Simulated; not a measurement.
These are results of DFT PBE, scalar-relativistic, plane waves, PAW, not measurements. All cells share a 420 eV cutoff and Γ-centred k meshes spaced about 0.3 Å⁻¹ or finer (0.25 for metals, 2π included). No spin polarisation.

These are static total energies at zero pressure.

Compare these two cells of CsSi₄Sb₂, each relaxed at this level.

A.

```xyz
7
Lattice="0.0000 4.6959 5.5504 3.8210 0.0000 5.5504 3.8210 4.6959 0.0000" Properties=species:S:1:pos:R:3 pbc="T T T"
Cs    0.0000    0.0000    0.0000
Si    3.8210    5.8636    6.7462
Si    3.8210    3.5281    4.3546
Si    3.8210    3.5281    6.7462
Si    3.8210    5.8636    4.3546
Sb    5.7315    7.0438    8.3256
Sb    1.9105    2.3479    2.7752
```

B.

```xyz
7
Lattice="2.6349 -7.5950 0.0000 2.6349 7.5950 0.0000 0.0000 0.0000 4.7401" Properties=species:S:1:pos:R:3 pbc="T T T"
Cs    0.0000    0.0000    0.0000
Si    2.6349    4.6513    2.3701
Si    2.6349    3.7456    0.0000
Si    2.6349   -4.6513    2.3701
Si    2.6349   -3.7456    0.0000
Sb    2.6349   -2.0058    2.3701
Sb    2.6349    2.0058    2.3701
```

**Question.** Which would you expect to be lower, and how large is the difference?

**Answer.** A is lower, by 45 meV/atom. A has space group Fmmm (No. 69), 28.5 Å³/atom and no gap on its mesh; B has space group Cmmm (No. 65), 27.1 Å³/atom and no gap. Counting Cs or Si atoms around Sb (for each partner element, those within 1.25 times its shortest distance or 1.15 times the sum of covalent radii, where it is the nearest in units of that sum or under 1.3), A has Sb 8 and B has Sb 9. A holds Si–Si units of three or more atoms (shortest 2.34 Å); B holds Si–Si nets (shortest 2.54 Å). The lower one is the more open, so pressure narrows the difference. Even the lower one lies +0.15 eV/atom against the reference forms of the elements (uncorrected), so neither is stable at this level. In A, Cs is surrounded by 4 Si at 3.73 Å, 8 Sb at 4.11 Å and 8 Si at 4.17 Å; Si is surrounded by 2 Si at 2.34–2.39 Å, 2 Sb at 2.75 Å, 1 Si at 3.34 Å, 1 Cs at 3.73 Å, 1 Si at 3.94 Å and 2 Cs at 4.17 Å; Sb has 4 Si at 2.75 Å, 2 Sb at 3.82 Å and 4 Cs at 4.11 Å. In B, around Cs lie 6 Si at 3.78–3.85 Å and 8 Sb at 4.07 Å; Si on its first site has 2 Si at 2.54 Å, 3 Sb at 2.65–2.80 Å, 2 Si at 3.14 Å, 4 Si at 3.63 Å and 2 Cs at 3.78 Å; around Sb lie 5 Si at 2.65–2.94 Å, 4 Si at 3.99 Å, 1 Sb at 4.01 Å and 4 Cs at 4.07 Å; 1 more site not described. Both come from trial cells of a structure search.

These runs have no spin–orbit coupling, which can matter for Sb. With atoms moved at random, B (by 7 meV/atom) fell into a lower structure and A came back.

Wall time of the runs, where recorded: PBE phonon run, 4.5 min on 3 threads; PBE cell relaxation (2 runs, 7 atoms), 1.9 to 7.7 min each on one thread. They ran on Arm Neoverse V2. Launch command of the longest: `dft run input.yaml --threads 1 --pin off --max-ram 2560MiB --backend cpu --events-out ev --progress --plain --runs-dir out`. This isn't a like-for-like benchmark. The hosts were shared, so the times are rough. The program was a development build.
